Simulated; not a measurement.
# Lattice dynamics of (ZnSe)1(MgS)3 [0001] superlattice, started as wurtzite

Wanted: phonon frequencies of (ZnSe)1(MgS)3 [0001] superlattice, started as wurtzite and what follows from them.

Program: an electronic-structure code. Level of theory: DFT LDA, scalar-relativistic, plane waves, PAW. Results are calculated unless marked as measured.

The structure was built from a prototype and need not be the compound's stable phase.

## (1) Set-up

The structure is trigonal, space group P3m1 (No. 156). Conventional cell: a = 3.978 Å, b = 3.978 Å, c = 12.935 Å, α = 90.00°, β = 90.00°, γ = 120.00°. Mg has 1 S at 2.43 Å and 3 Se at 2.43 Å nearest. Mg has 4 S at 2.43 Å nearest. Nearest to S lie 4 Mg at 2.43 Å. Nearest to S lie 1 Mg at 2.43 Å and 3 Zn at 2.43 Å. Farther neighbours and most contacts between anions are not listed.

Structure file:

```cif
data_structure
_symmetry_space_group_name_H-M 'P 1'
_symmetry_Int_Tables_number 1
_cell_length_a 3.9775
_cell_length_b 3.9775
_cell_length_c 12.9350
_cell_angle_alpha 90.000
_cell_angle_beta 90.000
_cell_angle_gamma 120.000
_cell_volume 177.22
loop_
_atom_site_label
_atom_site_type_symbol
_atom_site_fract_x
_atom_site_fract_y
_atom_site_fract_z
_atom_site_occupancy
Mg1 Mg 0.66667 0.33333 0.25000 1
Mg2 Mg 0.33333 0.66667 0.50000 1
Mg3 Mg 0.66667 0.33333 0.75000 1
S4 S 0.66667 0.33333 0.43750 1
S5 S 0.33333 0.66667 0.68750 1
S6 S 0.66667 0.33333 0.93750 1
Se7 Se 0.33333 0.66667 0.18750 1
Zn8 Zn 0.33333 0.66667 0.00000 1
```

## (2) Rough relaxation

The start is far from rest, so a relaxation with loose tolerances brings it close first.

The input, input.yaml:

```yaml
crystal:
  lattice:
    - [3.9775, 0.0, 0.0]
    - [-1.98875, 3.44462, 0.0]
    - [0.0, 0.0, 12.935]
  atoms:
    - { symbol: Mg, position: [0.666667, 0.333333, 0.25] }
    - { symbol: Mg, position: [0.333333, 0.666667, 0.5] }
    - { symbol: Mg, position: [0.666667, 0.333333, 0.75] }
    - { symbol: S, position: [0.666667, 0.333333, 0.4375] }
    - { symbol: S, position: [0.333333, 0.666667, 0.6875] }
    - { symbol: S, position: [0.666667, 0.333333, 0.9375] }
    - { symbol: Se, position: [0.333333, 0.666667, 0.1875] }
    - { symbol: Zn, position: [0.333333, 0.666667, 0.0] }
kpoints:
  mp_grid: { grid: [6, 6, 2] }
hamiltonian:
  xc: lda
scf:
  occupations: { method: gaussian, width: 0.1 }
output:
  forces: true
  stress: true
  eigenvalues: true
relax:
  adjacent_minimum: "off"
  f_tol: 0.05
  max_steps: 80
  cell: { stress_tol: 0.5 }
```

The run is started by

```bash
> dft run input.yaml --threads 4 --pin off --max-ram 14336MiB --backend cpu --events-out ev --progress --plain --runs-dir out
```

Numbers of over 12 decimals in the logs are rounded to 6 here.

What it wrote:

```text
[...]
atoms:
    - { symbol: Mg, position: [0.666667, 0.333333, 0.253588] }
    - { symbol: Mg, position: [0.333333, 0.666667, 0.502880] }
    - { symbol: Mg, position: [0.666667, 0.333333, 0.751973] }
    - { symbol: S, position: [0.666667, 0.333333, 0.441143] }
    - { symbol: S, position: [0.333333, 0.666667, 0.690321] }
    - { symbol: S, position: [0.666667, 0.333333, 0.940386] }
    - { symbol: Se, position: [0.333333, 0.666667, 0.178309] }
    - { symbol: Zn, position: [0.333333, 0.666667, -0.00860049] }
[key lines of the parts left out:]
SCF converged after 4 iterations
Free energy (F): -16952.603497 eV
Fermi energy:    5.706843 eV
P = ⅓ Tr σ = 0.0182 GPa (0.182 kbar)
```

Wall time 14 s (4 threads of Arm Neoverse V1, shared host); peak memory 0.53 GiB.

Relaxation path:

| step | energy less that of the first step (eV) | largest force component (eV/Å) | pressure (GPa) | volume (Å³) |
| --- | --- | --- | --- | --- |
| 1 | 0.0000 | 0.7355 | -0.73 | 177.22 |
| 2 | -0.0960 | 0.1542 | -0.41 | 175.69 |
| 3 | -0.1032 | 0.0628 | -0.03 | 174.43 |
| 4 | -0.1036 | 0.0146 | 0.02 | 174.29 |
| 5* | -0.1033 | 0.0147 | 0.02 | 174.29 |

Relaxation steps marked * repeat the geometry before them on a plane-wave basis chosen anew for their cell, so energy and pressure can jump there.

Forces are held to the 6 operations that the run works with; a distortion that breaks them can't arise in this run.

| conventional cell, symmetrised | before | after | change |
| --- | --- | --- | --- |
| a (Å) | 3.978 | 3.949 | -0.7 % |
| b (Å) | 3.978 | 3.949 | -0.7 % |
| c (Å) | 12.935 | 12.906 | -0.2 % |
| volume (Å³/atom) | 22.15 | 21.79 | -1.7 % |

The atoms that moved most (Å, as changes of fractional coordinates times the final cell):

| atom | dx | dy | dz | length |
| --- | --- | --- | --- | --- |
| Se7 | 0.000 | 0.000 | -0.119 | 0.119 |
| Zn8 | 0.000 | 0.000 | -0.111 | 0.111 |
| S4 | 0.000 | 0.000 | 0.047 | 0.047 |
| Mg1 | 0.000 | 0.000 | 0.046 | 0.046 |
| S6 | 0.000 | 0.000 | 0.037 | 0.037 |
| Mg2 | 0.000 | 0.000 | 0.037 | 0.037 |
| S5 | 0.000 | 0.000 | 0.036 | 0.036 |
| Mg3 | 0.000 | 0.000 | 0.025 | 0.025 |

This step gave:

```
pressure           : 0.01817 GPa
gap on the k-mesh  : 2.059 eV
volume per atom    : 21.79 Å³
direct gap on mesh : 2.059 eV
```

In this step the volume went from 22.15 to 21.79 Å³/atom.

## (3) Bringing the structure to rest

Harmonic phonons are second derivatives at a point where the forces vanish, and they are wanted at zero stress, so atoms and cell are relaxed first.

The input, input.yaml:

```yaml
crystal:
  lattice:
    - [3.9488452865, 0.0, 0.0]
    - [-1.9744226433, 3.4198003337, 0.0]
    - [0.0, 0.0, 12.9061082464]
  atoms:
    - { symbol: Mg, position: [0.6666666667, 0.3333333333, 0.2535880943] }
    - { symbol: Mg, position: [0.3333333333, 0.6666666667, 0.5028804045] }
    - { symbol: Mg, position: [0.6666666667, 0.3333333333, 0.7519734565] }
    - { symbol: S, position: [0.6666666667, 0.3333333333, 0.4411425874] }
    - { symbol: S, position: [0.3333333333, 0.6666666667, 0.6903210044] }
    - { symbol: S, position: [0.6666666667, 0.3333333333, 0.9403862859] }
    - { symbol: Se, position: [0.3333333333, 0.6666666667, 0.1783086616] }
    - { symbol: Zn, position: [0.3333333333, 0.6666666667, -0.0086004947] }
kpoints:
  mp_grid: { grid: [9, 9, 2] }
hamiltonian:
  xc: lda
scf:
  occupations: { method: gaussian, width: 0.02 }
output:
  forces: true
  stress: true
  eigenvalues: true
  write_density: true
  write_potential: true
  elf: true
  volumetric_format: npy
relax:
  adjacent_minimum: "off"
  f_tol: 0.005
  max_steps: 80
  cell: { stress_tol: 0.05 }
```

What it wrote:

```text
[...]
Crystal: 8 atoms, lattice volume = 174.287 Å³
Basis set: ecut = 420 eV, 3439 PW (Γ)
Bands: 46, of which v1, the nominal top of the filled ones, is band 38 counted from 1 (37 counted from 0)
Symmetry: 6 space group operations
[...]
k-points: 24 of 162 (time reversal used)
[...]
SCF iter   1: F=—  HF=-16952.631391 eV  |F-HF|=—  |Δ(HF+E_count)|=         —  Δρ=6.30e-3  dr2=5.76e-2  ethr=1.77e-3  ⟨swp⟩=8.2  Hψ=4583  notcnv=0  defer=2
[...]
SCF iter   7: F=-16952.606867 eV  HF=-16952.606867 eV  |F-HF|=7.02e-10  |Δ(HF+E_count)|=   3.75e-7  Δρ=5.04e-6  dr2=9.03e-8  ethr=1.32e-10  ⟨swp⟩=12.6  Hψ=8140  notcnv=0
SCF 1 converged in 7 iterations: F = -16952.606867 eV  dr2 = 9.03e-8
[...]
relax step   1: F+E_penalty+E_count = -16952.60686680 eV  Δ(F+E_penalty+E_count) = +0.000e0 eV  max|allowed force component| = 1.388e-2 eV/Å  Δτ_max = 0.0000 Å  P = +0.013 GPa  Ω = 174.287 Å³  (7 SCF iters, dr2 threshold 1.00e-7 eV, accepted)
Crystal: 8 atoms, lattice volume = 174.313 Å³
[...]
SCF iter   5: F=-16952.606885 eV  HF=-16952.606885 eV  |F-HF|=7.68e-10  |Δ(HF+E_count)|=   3.86e-9  Δρ=9.33e-7  dr2=2.17e-9  ethr=1.58e-11  ⟨swp⟩=7.0  Hψ=5961  notcnv=0
SCF 2 converged in 5 iterations: F = -16952.606885 eV  dr2 = 2.17e-9
relax step   2: F+E_penalty+E_count = -16952.60688520 eV  Δ(F+E_penalty+E_count) = -1.840e-5 eV  max|allowed force component| = 5.559e-3 eV/Å  Δτ_max = 0.0005 Å  P = +0.003 GPa  Ω = 174.313 Å³  energy of the carried Pulay correction = -2.860e-6 eV  (5 SCF iters, dr2 threshold 1.20e-8 eV, accepted)
Crystal: 8 atoms, lattice volume = 174.324 Å³
[...]
SCF iter   5: F=-16952.606888 eV  HF=-16952.606888 eV  |F-HF|=6.00e-10  |Δ(HF+E_count)|=   3.35e-9  Δρ=5.72e-7  dr2=7.47e-10  ethr=2.54e-12  ⟨swp⟩=5.6  Hψ=5980  notcnv=0
SCF 3 converged in 5 iterations: F = -16952.606888 eV  dr2 = 7.47e-10
relax step   3: F+E_penalty+E_count = -16952.60688768 eV  Δ(F+E_penalty+E_count) = -2.484e-6 eV  max|allowed force component| = 1.309e-3 eV/Å  Δτ_max = 0.0003 Å  P = -0.002 GPa  Ω = 174.324 Å³  energy of the carried Pulay correction = -4.018e-6 eV  (5 SCF iters, dr2 threshold 1.93e-9 eV, accepted)
[...]
SCF iter   1: F=—  HF=-16952.606891 eV  |F-HF|=—  |Δ(HF+E_count)|=         —  Δρ=1.06e-6  dr2=1.50e-9  ethr=8.33e-8  ⟨swp⟩=3.1  Hψ=7543  notcnv=0
eigensolver tolerance schedule: the retry pair's looser diagonalisation over-reported the residual by 42139.57 of it (diagonalisation noise at an unbounded share of the residual, at the tolerance the schedule requests for it); recorded, not acted on — ethr = c·dr2/N_el stays at c = 1.0e-1
SCF iter   2: F=—  HF=-16952.606891 eV  |F-HF|=—  |Δ(HF+E_count)|=   2.11e-7  Δρ=6.74e-7  dr2=6.56e-10  ethr=1.98e-12  ⟨swp⟩=3.2  Hψ=2869  notcnv=0
[...]
SCF iter   4: F=-16952.606891 eV  HF=-16952.606891 eV  |F-HF|=1.82e-11  |Δ(HF+E_count)|=  2.91e-11  Δρ=1.09e-7  dr2=3.54e-11  ethr=1.00e-12  ⟨swp⟩=5.0  Hψ=5372  notcnv=0
SCF 4 converged in 4 iterations: F = -16952.606891 eV  dr2 = 3.54e-11
relax step   4: F+E_penalty+E_count = -16952.60689128 eV  Δ(F+E_penalty+E_count) = -3.593e-6 eV  max|allowed force component| = 1.303e-3 eV/Å  Δτ_max = 0.0000 Å  P = -0.002 GPa  Ω = 174.324 Å³  stress off target by 2.18e-3 GPa  SCF on the basis re-selected at this cell (its energy is not comparable with the rows above)  (4 SCF iters)
basis re-selected at this cell: Δ(F+E_penalty+E_count) = -3.593e-6 eV, ΔP = +0.000 GPa vs the last step (what re-selecting the basis moved, of the pressure what is left beyond the Pulay correction that the steps carried, after the strain that the cell walked since its last selection, with what the two solves' SCF thresholds leave and, on support functions, any second-order correction that the steps lacked; it is no m [...]
SCF converged after 4 iterations
Free energy (F): -16952.606891 eV
[...]
Internal energy: -16952.606891 eV  (E = F + TS)
E sigma→0 (E₀):  -16952.606891 eV
Fermi energy:    5.701318 eV
[...]
--- Forces (eV/Å), atoms counted from 1 ---
  atom   1  Mg     0.00000000    -0.00000000    -0.00009406
  atom   2  Mg    -0.00000000     0.00000000    -0.00033998
  atom   3  Mg     0.00000000    -0.00000000    -0.00028620
  atom   4  S      0.00000000    -0.00000000     0.00027259
  atom   5  S      0.00000000     0.00000000     0.00027554
  atom   6  S      0.00000000    -0.00000000     0.00078431
  atom   7  Se    -0.00000000     0.00000000     0.00068833
  atom   8  Zn    -0.00000000     0.00000000    -0.00130291
  max |Σ_I F_I| component: 2.38e-6 eV/Å
--- Stress (GPa, compression-positive) ---
       -0.002179       0.000000      -0.000000
        0.000000      -0.002179      -0.000000
       -0.000000      -0.000000      -0.000592
  P = ⅓ Tr σ = -0.0017 GPa (-0.017 kbar)
--- Band table (eV; the first three rows and the last of 24) ---
  k-point 0: bands = [... 34 lower, 4.0027, 4.2380, 4.6734, 4.6734, 6.7291, 8.0449, 8.7426, 9.2069, ... 4 higher]
  k-point 1: bands = [... 34 lower, 4.0120, 4.0120, 4.6717, 4.6717, 7.0705, 8.0540, 8.5894, 9.0261, ... 4 higher]
  k-point 2: bands = [... 34 lower, 3.8618, 4.0894, 4.2444, 4.5917, 7.3544, 8.5164, 9.1577, 9.6608, ... 4 higher]
  k-point 23: bands = [... 34 lower, 2.8678, 2.9756, 3.1698, 3.3266, 8.9546, 9.2183, 9.4654, 10.2022, ... 4 higher]
--- Relaxed structure (3 steps of the walk, 3 accepted, 1 SCFs on fresh bases) ---
[...]
cell:  # Å, volume = 174.3236 Å³
    - [3.948242, 2.886320417887137e-11, 0]
    - [-1.974121, 3.419278, 0]
    - [-1.4908613237095912e-19, 0, 12.912731]
  atoms:
    - { symbol: Mg, position: [0.666667, 0.333333, 0.253612] }
    - { symbol: Mg, position: [0.333333, 0.666667, 0.502897] }
    - { symbol: Mg, position: [0.666667, 0.333333, 0.751979] }
    - { symbol: S, position: [0.666667, 0.333333, 0.441139] }
    - { symbol: S, position: [0.333333, 0.666667, 0.690305] }
    - { symbol: S, position: [0.666667, 0.333333, 0.940362] }
    - { symbol: Se, position: [0.333333, 0.666667, 0.178345] }
    - { symbol: Zn, position: [0.333333, 0.666667, -0.0086395] }
```

Wall time 22 s (4 threads); peak memory 0.57 GiB; 81 s of CPU time.

Little changed from the start: no atom moved by 0.005 Å and no cell edge by 0.1 %.

Numbers from this step:

```yaml
pressure: -0.001650 GPa
gap_on_the_k_mesh: 2.056 eV
direct_gap_on_mesh: 2.056 eV
```

Electrostatic potential energy in the ac plane at fractional y = 0.667, with atoms of Mg and S and Se and Zn within 0.2 Å of it. With pseudopotentials it is smooth inside the atoms' cores, unlike the true potential.

Values in eV, 24 rows by 14 columns, each cell a mean:
```
  6   1 -16 -29 -33 -33 -30 -16   0   6   7   6   6   7
  7   6   1  -7 -13 -13  -8   1   6   7   6   6   6   6
  9   9   8   7   7   7   7   8   9   9   8   8   8   8
  9   9   9   9   9   9   9   9   9   9   8   8   8   8
  7   8   9   9   9   9   9   9   8   7   6   6   6   6
  6   7   5   1  -3  -3   0   5   6   6   5   4   4   5
  6   3 -11 -27 -30 -30 -28 -10   2   6   5   5   5   5
  6   1 -18 -32 -27 -26 -32 -18   0   6   8   7   7   8
  8   6  -1 -13 -20 -20 -14  -1   6   8   9   9   9   9
  9   8   6   3   2   2   3   6   7   9   9   9   9   9
  7   4  -1 -10 -17 -18 -11  -1   4   7   8   9   9   8
  5   1 -14 -33 -34 -35 -34 -13   0   5   7   8   8   8
  5   2  -8 -24 -32 -32 -26  -7   2   5   6   6   6   7
  7   6   4   0  -2  -3   0   4   6   7   6   6   6   7
  9   9   8   7   7   7   7   8   9   9   8   8   8   8
  9   9   9   9   9   9   9   9   9   9   8   8   8   8
  7   8   9   9   9   9   9   9   8   7   6   6   6   6
  6   7   6   3   0   0   2   6   7   6   5   4   4   5
  6   2  -8 -12 -10 -10 -12  -8   1   6   6   5   5   6
  6  -3 -13  -7  -1   0  -6 -13  -4   6   8   8   8   8
  8   3  -9 -12 -10 -10 -12  -8   2   8   9   9   9   9
  9   8   5   1  -2  -3   0   5   8   9   9   9  10   9
  8   7   2  -6 -12 -12  -7   2   6   8   9   9   9   9
  7   1 -16 -29 -33 -33 -30 -15   0   7   8   9   9   8
```
Columns run along a (3.9 Å; values clipped at the 3rd and 97th percentile), rows up along c (12.9 Å). Atoms in or near the plane, at fractional coordinates: Mg at (0.33, 0.50), S at (0.33, 0.69), Se at (0.33, 0.18), Zn at (0.33, 0.99).

Valence density in the ac plane at fractional y = 0.667, with atoms of Mg and S and Se and Zn within 0.2 Å of it. It is the smooth field of the valence electrons, not physical close to the nuclei.

Ten steps, logarithmic in the rise over the least value, from '_' (0 e/Å³) to '@' (27 e/Å³), each cell a mean:
```
....--**%%@@**--............
......::----::..............
____________________________
____________________________
____________________________
__....::::::::....__________
..::------------::..________
..::----::::----::..________
__..::--------::..__________
____............____________
______::====::______________
____::**@@@@##::____________
..__::++####++..__..........
..________________..........
____________________________
____________________________
____________________________
____..............__________
....--==****++--::..________
..::==##@@@@##==::..________
....--++****++::..__________
____..::::::::..____________
____..::----::..____________
__..--**%%%%**--..__________
```
Columns run along a (3.9 Å), rows up along c (12.9 Å). Atoms in or near the plane, at fractional coordinates: Mg at (0.33, 0.50), S at (0.33, 0.69), Se at (0.33, 0.18), Zn at (0.33, 0.99).

ELF in the ac plane at fractional y = 0.667, with atoms of Mg and S and Se and Zn within 0.2 Å of it. It is the smooth field of the valence electrons, not physical close to the nuclei.

Ten even steps from '0' (0.01) to '9' (0.87), each cell a mean:
```
42100001246776
53111112357777
42111111245665
10000000012332
12344443210000
57899998741001
89985589983113
89962169984114
68999999862002
24777776520000
10012210011111
30243341036666
72134431278888
75100002578888
53100001356776
11000000123333
11233332210000
57777777741001
89986689984114
89852258985115
68886688863113
35677776531000
11222222110000
21100001123443
```
Columns run along a (3.9 Å), rows up along c (12.9 Å). Atoms in or near the plane, at fractional coordinates: Mg at (0.33, 0.50), S at (0.33, 0.69), Se at (0.33, 0.18), Zn at (0.33, 0.99).

In this step the volume went from 21.79 to 21.79 Å³/atom.

## (4) Relaxing to small forces for the phonons

Phonons need a cell at rest on their own settings, so the relaxation is repeated with tight tolerances on forces and stress on the k mesh and occupations of the first response run.

The input, input.yaml:

```yaml
crystal:
  lattice:
    - [3.9482420765, 0.0, 0.0]
    - [-1.9741210383, 3.4192779385, 0.0]
    - [0.0, 0.0, 12.9127314962]
  atoms:
    - { symbol: Mg, position: [0.6666666667, 0.3333333333, 0.2536120414] }
    - { symbol: Mg, position: [0.3333333333, 0.6666666667, 0.5028970336] }
    - { symbol: Mg, position: [0.6666666667, 0.3333333333, 0.7519791206] }
    - { symbol: S, position: [0.6666666667, 0.3333333333, 0.4411389265] }
    - { symbol: S, position: [0.3333333333, 0.6666666667, 0.6903052578] }
    - { symbol: S, position: [0.6666666667, 0.3333333333, 0.9403623428] }
    - { symbol: Se, position: [0.3333333333, 0.6666666667, 0.1783447803] }
    - { symbol: Zn, position: [0.3333333333, 0.6666666667, -0.0086395031] }
kpoints:
  mp_grid: { grid: [9, 9, 2] }
hamiltonian:
  xc: lda
scf:
  occupations: { method: fixed }
output:
  forces: true
  stress: true
  eigenvalues: true
relax:
  adjacent_minimum: "off"
  f_tol: 0.001
  max_steps: 60
  cell: { stress_tol: 0.01 }
```

What it wrote:

```text
[...]
Crystal: 8 atoms, lattice volume = 174.324 Å³
Basis set: ecut = 420 eV, 3439 PW (Γ)
Bands: 46, of which v1, the nominal top of the filled ones, is band 38 counted from 1 (37 counted from 0)
Symmetry: 6 space group operations
[...]
k-points: 24 of 162 (time reversal used)
[...]
atoms:
    - { symbol: Mg, position: [0.666667, 0.333333, 0.253611] }
    - { symbol: Mg, position: [0.333333, 0.666667, 0.502895] }
    - { symbol: Mg, position: [0.666667, 0.333333, 0.751979] }
    - { symbol: S, position: [0.666667, 0.333333, 0.441142] }
    - { symbol: S, position: [0.333333, 0.666667, 0.690308] }
    - { symbol: S, position: [0.666667, 0.333333, 0.940367] }
    - { symbol: Se, position: [0.333333, 0.666667, 0.178346] }
    - { symbol: Zn, position: [0.333333, 0.666667, -0.00864747] }
[key lines of the parts left out:]
SCF converged after 5 iterations
Free energy (F): -16952.606892 eV
Fermi energy:    4.673589 eV
P = ⅓ Tr σ = -0.0006 GPa (-0.006 kbar)
```

Elapsed: 17 s, on 4 threads; peak memory 0.56 GiB.

Little changed from the start: no atom moved by 0.005 Å and no cell edge by 0.1 %.

Numbers from this step:

```yaml
pressure: -5.74e-4 GPa
```

The largest force component left is 0.64 meV/Å and the pressure is -0.001 GPa, within the tolerances set. The cell now holds 21.79 Å³/atom.

(Part 1 of 3 ends here.)

[Logs are printed without paths, hosts, clocks, repeated set-up lines and the standing remarks that a program may print on its own settings, such as how far it seeks lower states.]

[Hosts, paths, dates, database ids (printed as entryN), source tags and the programs' standing remarks are cut or masked in the printed files.]
